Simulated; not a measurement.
# How far is this SiS2 from the hull?

Computed with an electronic-structure code, DFT PBE, scalar-relativistic, plane waves, PAW. Settings: cutoff 420 eV, Γ-centred meshes spaced at most about 0.3 Å⁻¹ (2π included), Gaussian smearing. No spin polarisation.

The zero of energy is the elements' standard structures at the same level; no fitted shifts are applied.

All energies are static (0 K, no zero-point motion). No dispersion correction is applied, so the spacing and binding between layers, chains or molecules are poorly described (Ibam), and this can change margins and order among such cells. The reference form of S is held partly by dispersion forces, which this level lacks.

The competitors are the elements and 1 reference phase of this chemical system (from databases or known types: SiS2), relaxed at the same level; other known phases may be missing.

The candidate was reached from: 4-connected net, bridging atoms on its edges, bridges bent, changed on relaxing.

```cif
data_structure
_symmetry_space_group_name_H-M 'P 1'
_symmetry_Int_Tables_number 1
_cell_length_a 5.9106
_cell_length_b 5.9106
_cell_length_c 5.9106
_cell_angle_alpha 122.833
_cell_angle_beta 122.833
_cell_angle_gamma 85.160
_cell_volume 139.21
loop_
_atom_site_label
_atom_site_type_symbol
_atom_site_fract_x
_atom_site_fract_y
_atom_site_fract_z
_atom_site_occupancy
Si1 Si 0.75000 0.25000 0.50000 1
Si2 Si 0.00000 0.00000 0.00000 1
S1 S 0.66152 0.62500 0.53652 1
S2 S 0.08848 0.12500 0.46348 1
S3 S 0.87500 0.33848 0.96348 1
S4 S 0.37500 0.91152 0.03652 1
```

Question: Where does it stand against these competitors?

Answer: Not the lowest form: another structure of the same formula lies lower. Its formation energy is -0.631 eV/atom. The lowest competing phase at this composition is this:

```csv
phase,space group,source,share of atoms,ΔE_f (eV/atom)
SiS2,Ibam (No. 72),Materials Project,1.0000,-0.683
```

The candidate lies 52 meV/atom above this phase (51 meV/atom from unrounded values). The same end was reached from a cell as deposited in COD. It is metastable at best. Checks: no imaginary mode on a 2×2×2 q mesh.
